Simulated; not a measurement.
Method: DFT PBE, scalar-relativistic, plane waves, PAW, and for the lanthanide a 4f-in-core norm-conserving potential. Settings: cutoff 660 eV, Γ-centred meshes spaced at most about 0.3 Å⁻¹, and about 0.25 Å⁻¹ or finer for metals (2π included), Gaussian smearing. No spin polarisation.

Each guess is relaxed in cell and atoms at zero pressure, on a coarse mesh first where it starts far from rest and then on a converged one. The steps can't lower the symmetry of the start, but it can rise. Energies are static (0 K, no zero-point motion).

Two unrelaxed guesses for Pr₃F:

Guess 1.

```
CELL_PARAMETERS angstrom
0.00000 3.62359 3.62359
3.62359 0.00000 3.62359
3.62359 3.62359 0.00000
ATOMIC_POSITIONS crystal
Pr 0.25000 0.25000 0.25000
Pr 0.75000 0.75000 0.75000
Pr 0.50000 0.50000 0.50000
F 0.00000 0.00000 0.00000
```

Guess 2.

```
CELL_PARAMETERS angstrom
5.71645 0.00000 0.00000
0.00000 5.71645 0.00000
0.00000 0.00000 5.71645
ATOMIC_POSITIONS crystal
Pr 0.25000 0.00000 0.50000
Pr 0.50000 0.75000 0.00000
Pr 0.75000 0.00000 0.50000
Pr 0.50000 0.25000 0.00000
Pr 0.00000 0.50000 0.75000
Pr 0.00000 0.50000 0.25000
F 0.00000 0.00000 0.00000
F 0.50000 0.50000 0.50000
```

Question: Where do they end, and which end is lower?

Answer: Guess 2 ends lower, by 185 meV/atom. Guess 1: Fm-3m at 23.8 Å³/atom → Fm-3m (BiF3 (D0_3) type) at 29.6 Å³/atom; Guess 2: Pm-3n at 23.4 Å³/atom → Pm-3n at 30.1 Å³/atom. Counting Pr atoms around F (those within 1.25 times the shortest such distance or 1.15 times the sum of covalent radii, 1.27 where that leaves under three; a plus sign parts nearer from farther groups; the shortest distance is added where it exceeds 1.18 times the sum of covalent radii), the end of guess 1 has F 8+6 from 3.4 Å and the end of guess 2 has F 12 from 3.5 Å. End of guess 1. Conventional cell: a = 7.799 Å. Pr on a site of symmetry -43m has 4 F at 3.38 Å, 4 Pr at 3.38 Å and 6 Pr at 3.90 Å; Pr on a site of symmetry m-3m is surrounded by 8 Pr at 3.38 Å and 6 F at 3.90 Å; around F lie 8 Pr at 3.38 Å and 6 Pr at 3.90 Å. End of guess 2. Conventional cell: a = 6.222 Å. Pr has 2 Pr at 3.11 Å, 4 F at 3.48 Å and 8 Pr at 3.81 Å; around F lie 12 Pr at 3.48 Å.

Ends held by symmetry can be saddle points. Neither end is the lowest form computed: that has space group P6_3/mmc (No. 194) and lies 0.34 eV/atom below the better end. Some types were kept out of the candidates beforehand, so the set may lack a known form.

The lanthanide is trivalent by construction, without f bands, f moments or other valences.
